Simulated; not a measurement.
# Structure optimisation: antimony, fcc

The calculation used DFT, PBEsol, plane waves (420 eV) with PAW, scalar-relativistic. (PAW data from PBE, frozen cores regenerated.)

k-point mesh 11×11×11, Fermi-Dirac smearing 0.1 eV, no spin polarisation. Cell and atoms relax.

Starting structure:

```yaml
crystal:
  lattice:
    - [0.00000, 2.38646, 2.38646]
    - [2.38646, 0.00000, 2.38646]
    - [2.38646, 2.38646, 0.00000]
  atoms:
    - { symbol: Sb, position: [0.00000, 0.00000, 0.00000] }
```

Problem. What cell does the relaxation end in?

Solution. Fm-3m with a = 4.713 Å; 26.16 Å³ per atom against 27.18 at the start (-3.7 %).

Problem. How much energy does the relaxation gain?

Solution. 8.0 meV per atom.

Path of the relaxation (the plane waves are chosen anew near the end, which can shift the energy a little):

```json
{"step": "0", "E − E(final) (meV/atom)": "7.96", "V (Å³/atom)": "27.183", "P (GPa)": "-2.41", "max force (eV/Å)": "0.000"}
{"step": "1", "E − E(final) (meV/atom)": "0.95", "V (Å³/atom)": "25.766", "P (GPa)": "1.09", "max force (eV/Å)": "0.000"}
{"step": "2", "E − E(final) (meV/atom)": "-0.26", "V (Å³/atom)": "26.192", "P (GPa)": "-0.08", "max force (eV/Å)": "0.000"}
{"step": "3", "E − E(final) (meV/atom)": "-0.28", "V (Å³/atom)": "26.164", "P (GPa)": "0.00", "max force (eV/Å)": "0.000"}
{"step": "4", "E − E(final) (meV/atom)": "0.00", "V (Å³/atom)": "26.164", "P (GPa)": "0.00", "max force (eV/Å)": "0.000"}
```

Time and hardware: the PBEsol relaxation behind this took 2.7 s of wall time on 2 threads (processor not recorded). The program was a development build.
